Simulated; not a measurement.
Input and command of a calculation (plane waves; scalar-relativistic PAW potentials unless the input names others):

```yaml
crystal:
  lattice:
    - [3.0782172811, 0.0, 0.0]
    - [-1.5391086406, 2.6658143638, 0.0]
    - [0.0, 0.0, 28.0]
  atoms:
    - { symbol: Ga, position: [0.3333333333, 0.6666666667, 0.5] }
    - { symbol: "N", position: [0.6666666667, 0.3333333333, 0.5] }
  periodic: [true, true, false]
basis:
  ecutwfc: 420
kpoints:
  mp_grid: { grid: [12, 12, 1] }
hamiltonian:
  xc: pbe
  dispersion: d3bj
scf:
  occupations: { method: gaussian, width: 0.02 }
  max_iter: 100
output:
  forces: true
  eigenvalues: true
  stress: true
ecutwfc: 0.3
```

```bash
dft run input.yaml --threads 1 --pin off --max-ram 2560MiB --backend cpu --events-out ev --progress --plain --runs-dir out
```

Question: Will this input run?

Answer: The program refuses it, because of a keyword of another program (ecutwfc: not typed → 0.3). Without that key it is accepted.

Abridged log:
```
Error: YAML parse error: error: line 24 column 1: unknown field `ecutwfc`, expected one of crystal, accuracy, basis, kpoints, hamiltonian, magnetization, projection, total_charge, correlation, batch, efield, external_charges, scf, relax, neb, saddle, md, ramp, phonons, dielectric, real_time, elastic, magnetic_configurations, gw, evaluate, workflow, output, checkpoint, execution
  --> <input>:24:1
   |
22 |   eigenvalues: true
23 |   stress: true
24 | ecutwfc: 0.3
   | ^ unknown field `ecutwfc`, expected one of crystal, accuracy, basis, kpoints, hamiltonian, magnetization, projection, total_charge, correlation, batch, efield, external_charges, scf, relax, neb, saddle, md, ramp, phonons, dielectric, real_time, elastic, magnetic_configurations, gw, evaluate, workflow, output, checkpoint, execution
```